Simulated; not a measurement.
**Phonon spectrum of InGaTe₂**

These are results of DFT PBE, scalar-relativistic, plane waves, PAW, not measurements. Cutoff 420 eV, 10×10×8 k-points (Γ-centred), Fermi-Dirac smearing of 0.15 eV. No spin polarisation. Phonons by linear response, acoustic sum rule imposed.

Relaxed structure:
```yaml
crystal:
  lattice:
    - [4.33845, 0.00000, 0.00000]
    - [0.00000, 4.33845, 0.00000]
    - [0.00000, 0.00000, 6.11672]
  atoms:
    - { symbol: In, position: [0.00000, 0.00000, 0.00000] }
    - { symbol: Ga, position: [0.50000, 0.50000, 0.50000] }
    - { symbol: Te, position: [0.50000, 0.50000, 0.00000] }
    - { symbol: Te, position: [0.00000, 0.00000, 0.50000] }
```

The structure comes from a generated guess, relaxed at this level; another structure or a mixture of phases may lie lower. In a metal, frequencies and elastic constants depend on the k mesh and the smearing, soft modes and shear constants most. Some empty bands missed the eigensolver's threshold. Spin–orbit coupling is left out, which matters for heavy elements. The q mesh is coarse, so values between its points are rough.

Force constants from linear response on a 2×2×1 q mesh.

Question: Is the structure dynamically stable on the q mesh?

Answer: Yes, on this mesh: no mode is imaginary.

Question: Give the frequencies (cm⁻¹) at the zone-boundary points of high symmetry (interpolated where a point lies off the q mesh).

Answer:
```tsv
point	q	frequencies
X	0.000 0.500 0.000	40 48 74 74 75 76 86 92 96 109 110 111
M	0.500 0.500 0.000	28 33 33 38 45 45 72 74 74 109 120 120
Z	0.000 0.000 0.500	22 22 27 27 50 54 54 60 76 94 100 100
R	0.000 0.500 0.500	62 64 69 75 75 76 86 94 94 95 107 110
A	0.500 0.500 0.500	38 38 41 41 54 60 67 78 78 91 118 118
```

The PBE phonon run behind this took 17 min of wall time on one thread of Intel Xeon Gold 6455B (Sapphire Rapids), with a peak memory of 2.1 GiB. Launch command: `dft run input.yaml --threads 1 --pin off --max-ram 3072MiB --backend cpu --events-out ev --progress --plain --runs-dir out`. The host was shared, and the program was a development build.
